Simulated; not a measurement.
F started in the widest void in rocksalt MgS, 65 atoms, charge −1

All numbers come from an electronic-structure code (PAW, plane waves, no spin–orbit coupling) at the single k point (¼, ¼, ¼) without its symmetry partners. The atoms were relaxed with PBEsol in a fixed cell; other functionals are single points on those atoms unless said otherwise. The valence top and gap of the host come from its small cell on a dense mesh, with the band extrema sought between the mesh points, lined up by the mean potential, PBEsol gap 2.73 eV, HSE06 gap 3.83 eV. The charge correction uses an assumed dielectric constant of 10.

Relaxed structure:

```yaml
crystal:
  lattice:
    - [10.36396, 0.00000, 0.00000]
    - [0.00000, 10.36396, 0.00000]
    - [0.00000, 0.00000, 10.36396]
  atoms:
    - { symbol: S, position: [0.24936, 0.99734, 0.99795] }
    - { symbol: S, position: [0.25053, 0.00267, 0.50039] }
    - { symbol: S, position: [0.25056, 0.49974, 0.00331] }
    - { symbol: S, position: [0.23186, 0.51757, 0.51815] }
    - { symbol: S, position: [0.75007, 0.00011, 0.00068] }
    - { symbol: S, position: [0.75312, 0.99672, 0.50101] }
    - { symbol: S, position: [0.75314, 0.50041, 0.99729] }
    - { symbol: S, position: [0.74677, 0.49923, 0.49985] }
    - { symbol: S, position: [0.99711, 0.24954, 0.99797] }
    - { symbol: S, position: [0.00261, 0.25061, 0.50038] }
    - { symbol: S, position: [0.99994, 0.75017, 0.00060] }
    - { symbol: S, position: [0.99675, 0.75298, 0.50097] }
    - { symbol: S, position: [0.49955, 0.25073, 0.00354] }
    - { symbol: S, position: [0.51799, 0.23132, 0.51939] }
    - { symbol: S, position: [0.50027, 0.75337, 0.99729] }
    - { symbol: S, position: [0.49917, 0.74688, 0.49983] }
    - { symbol: S, position: [0.99711, 0.99735, 0.25017] }
    - { symbol: S, position: [0.99992, 0.99995, 0.75079] }
    - { symbol: S, position: [0.00261, 0.49975, 0.25120] }
    - { symbol: S, position: [0.99679, 0.50034, 0.75362] }
    - { symbol: S, position: [0.49956, 0.00300, 0.25138] }
    - { symbol: S, position: [0.50026, 0.99669, 0.75396] }
    - { symbol: S, position: [0.51804, 0.51871, 0.23189] }
    - { symbol: S, position: [0.49914, 0.49925, 0.74751] }
    - { symbol: S, position: [0.23165, 0.23232, 0.23297] }
    - { symbol: S, position: [0.25034, 0.25048, 0.74733] }
    - { symbol: S, position: [0.25038, 0.74677, 0.25110] }
    - { symbol: S, position: [0.24929, 0.75296, 0.75361] }
    - { symbol: S, position: [0.74633, 0.25067, 0.25127] }
    - { symbol: S, position: [0.75308, 0.24941, 0.75390] }
    - { symbol: S, position: [0.75308, 0.75330, 0.24997] }
    - { symbol: S, position: [0.74992, 0.74999, 0.75061] }
    - { symbol: Mg, position: [0.00017, 0.00020, 0.00085] }
    - { symbol: Mg, position: [0.00074, 0.00069, 0.50035] }
    - { symbol: Mg, position: [0.00076, 0.49968, 0.00132] }
    - { symbol: Mg, position: [0.99438, 0.50215, 0.50278] }
    - { symbol: Mg, position: [0.49961, 0.00081, 0.00142] }
    - { symbol: Mg, position: [0.50239, 0.99428, 0.50323] }
    - { symbol: Mg, position: [0.50235, 0.50259, 0.99486] }
    - { symbol: Mg, position: [0.49209, 0.49188, 0.49255] }
    - { symbol: Mg, position: [0.24781, 0.24803, 0.99529] }
    - { symbol: Mg, position: [0.25883, 0.25848, 0.49197] }
    - { symbol: Mg, position: [0.25034, 0.74943, 0.00123] }
    - { symbol: Mg, position: [0.24748, 0.75524, 0.50272] }
    - { symbol: Mg, position: [0.74937, 0.25044, 0.00136] }
    - { symbol: Mg, position: [0.75525, 0.24747, 0.50305] }
    - { symbol: Mg, position: [0.74984, 0.74997, 0.00061] }
    - { symbol: Mg, position: [0.74923, 0.74928, 0.50004] }
    - { symbol: Mg, position: [0.24790, 0.99469, 0.24876] }
    - { symbol: Mg, position: [0.25033, 0.00060, 0.75010] }
    - { symbol: Mg, position: [0.25880, 0.49147, 0.25916] }
    - { symbol: Mg, position: [0.24730, 0.50200, 0.75581] }
    - { symbol: Mg, position: [0.74937, 0.00075, 0.25107] }
    - { symbol: Mg, position: [0.74978, 0.00002, 0.75057] }
    - { symbol: Mg, position: [0.75530, 0.50250, 0.24797] }
    - { symbol: Mg, position: [0.74919, 0.49948, 0.74983] }
    - { symbol: Mg, position: [0.99426, 0.24801, 0.24872] }
    - { symbol: Mg, position: [0.00051, 0.25035, 0.75017] }
    - { symbol: Mg, position: [0.00058, 0.74953, 0.25100] }
    - { symbol: Mg, position: [0.99987, 0.74989, 0.75047] }
    - { symbol: Mg, position: [0.49172, 0.25873, 0.25910] }
    - { symbol: Mg, position: [0.50206, 0.24747, 0.75632] }
    - { symbol: Mg, position: [0.50212, 0.75569, 0.24793] }
    - { symbol: Mg, position: [0.49931, 0.74925, 0.74981] }
    - { symbol: F, position: [0.37709, 0.37569, 0.37628] }
```

Chemical potentials μ are those of reference phases of the elements at zero temperature by the same functional (the usual solids, diamond for C, grey Sn, and the molecules H2, N2, O2, F2, Cl2, Br2 and S8).

```tsv
functional	E(defect) − E(host) − Σ nμ + q·E_VBM (eV)	monopole (eV)	alignment (eV)	formation energy at E_F = VBM (eV)	moment (μB)	wall time, shared host
PBEsol	-0.03	0.20	-0.12	0.05	0 (no spin)	3.5 s on NVIDIA GB200 (relaxation)
HSE06	0.74	0.20	-0.11	0.83	0 (no spin)	14 s on NVIDIA GB200
```

Problem. How does the monopole term follow by hand for this cubic cell?

Solution. q²·α·e²/(4πε₀)/(2εL) with the Madelung constant α = 2.837 and e²/4πε₀ = 14.40 eV·Å: 1 × 2.837 × 14.40 / (2 × 10 × 10.364) = 0.20 eV.

HSE06 one-electron levels near the gap (the ten most localised at most), from the host's valence top, not corrected for the charge's images:

```csv
level (eV),spin,filling,atoms sharing it,element of the atom with most weight
-0.27,both,2.00,28.7,spread
-0.26,both,2.00,29.3,spread
-0.07,both,2.00,23.5,spread
-0.06,both,2.00,21.4,spread
```

All elements are taken at their own reference at once; growth conditions shift these energies, within the limits that competing phases set.

One k point and a cell of this size can leave errors of several tenths of an eV in such numbers.
